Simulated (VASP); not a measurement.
# CH₃: convergence, hyperfine tensors

CH₃, molecule in box, 4 atoms in the cell. R2SCAN, hyperfine tensors; PAW potentials C, H (PBE set). VASP 6.6.1.

Wanted: isotropic part with core within 1 MHz; largest dipolar value within 1 MHz.

POSCAR:
```
H3C
1.0
   10.0000000000      0.0000000000      0.0000000000
    0.0000000000     10.0000000000      0.0000000000
    0.0000000000      0.0000000000      9.0000000000
C H
1 3
Direct
    0.4809468943      0.4911230966      0.5001938764
    0.5879896758      0.4728642958      0.5039651933
    0.4118030321      0.4074739490      0.4946663818
    0.4430833978      0.5929256586      0.5018765484
```

The series start from ENCUT (eV): 600; EDIFF (eV): 1e-7; LREAL: no; PREC: Accurate. Each series keeps the choices made before it, and each single choice may use up half of a tolerance.

## ENCUT (eV)

| ENCUT (eV) | Isotropic part with core, largest deviation (MHz) | Largest dipolar value, largest deviation (MHz) | SCF iterations | Time (s) |
|---|---|---|---|---|
| 400 | 2.4 | 2.5 | 34 | 96 |
| 500 | 0.6 | 0.3 | 38 | 168 |
| 600 | 0.0 | 0.6 | 36 | 163 |
| 700 | 0.1 | 0.3 | 39 | 296 |
| 800 | 0.1 | 0.1 | 39 | 378 |
| 1000 (reference) | 0.0 | 0.0 | 95 | 1212 |

Chosen: 700, the loosest value from which every tighter one stays within half of the tolerance.

## EDIFF (eV)

| EDIFF (eV) | Isotropic part with core, largest deviation (MHz) | Largest dipolar value, largest deviation (MHz) | SCF iterations | Time (s) |
|---|---|---|---|---|
| 0.0001 | 0.1 | 0.0 | 25 | 151 |
| 1e-5 | 0.1 | 0.0 | 27 | 151 |
| 1e-6 | 0.0 | 0.0 | 35 | 243 |
| 1e-7 | 0.0 | 0.0 | 39 | 296 |
| 1e-8 (reference) | 0.0 | 0.0 | 40 | 295 |

Chosen: 0.0001.

## LREAL

| LREAL | Isotropic part with core, largest deviation (MHz) | Largest dipolar value, largest deviation (MHz) | SCF iterations | Time (s) |
|---|---|---|---|---|
| no | 0.0 | 0.0 | 25 | 151 |
| Auto | 0.0 | 0.0 | 25 | 162 |

Chosen: no; no other choice that stays within half of the tolerance saves 30 % of the time.

## PREC

| PREC | Isotropic part with core, largest deviation (MHz) | Largest dipolar value, largest deviation (MHz) | SCF iterations | Time (s) |
|---|---|---|---|---|
| Accurate | 0.0 | 0.0 | 25 | 151 |
| Normal | 0.2 | 0.0 | 25 | 82 |

Chosen: Normal, the fastest of those that stay within half of the tolerance.

## All choices together

| Input | Isotropic part with core, largest deviation (MHz) | Largest dipolar value, largest deviation (MHz) | Time (s) |
|---|---|---|---|
| defaults (naive) | 6.2 | 0.2 | 25 |
| chosen settings | 0.3 | 0.3 | 82 |
| reference settings throughout | 0.0 | 0.0 | 1350 |

The tolerance is met.

Values of the reference run: Isotropic part with core: 139.6, -79.67, -79.66, -79.69 MHz; Largest dipolar value: 169.9, -41.85, -41.82, -41.85 MHz.

## The input

INCAR:
```
SYSTEM = H3C
ALGO = Normal
EDIFF = 1E-4
ENCUT = 700
ISMEAR = 0
ISPIN = 2
LASPH = .TRUE.
LCHARG = .FALSE.
LHYPERFINE = .TRUE.
LMIXTAU = .TRUE.
LORBIT = 11
LREAL = .FALSE.
LWAVE = .FALSE.
MAGMOM = 0.25 0.25 0.25 0.25
METAGGA = R2SCAN
NELM = 120
NGYROMAG = 10.7084 42.5775
NUPDOWN = 1
PREC = Normal
SIGMA = 0.01
```

KPOINTS:
```
k-points
0
Gamma
  1 1 1
```

Commands:
```
cat potpaw_PBE.64/C/POTCAR potpaw_PBE.64/H/POTCAR > POTCAR
mpirun -np 4 vasp_gam > vasp.out
```

The chosen input took VASP 6.6.1 82 s on 4 cores (AMD EPYC 7R13 (Zen 3)), a shared host.

## An input that fails: cutoff far too low

It runs to its end, but against the unchanged starting input it is off by 15.0 MHz in the isotropic part with core, 54.3 MHz in the largest dipolar value.

Changes against the starting input:
```
- ENCUT = 600
+ ENCUT = 180
```
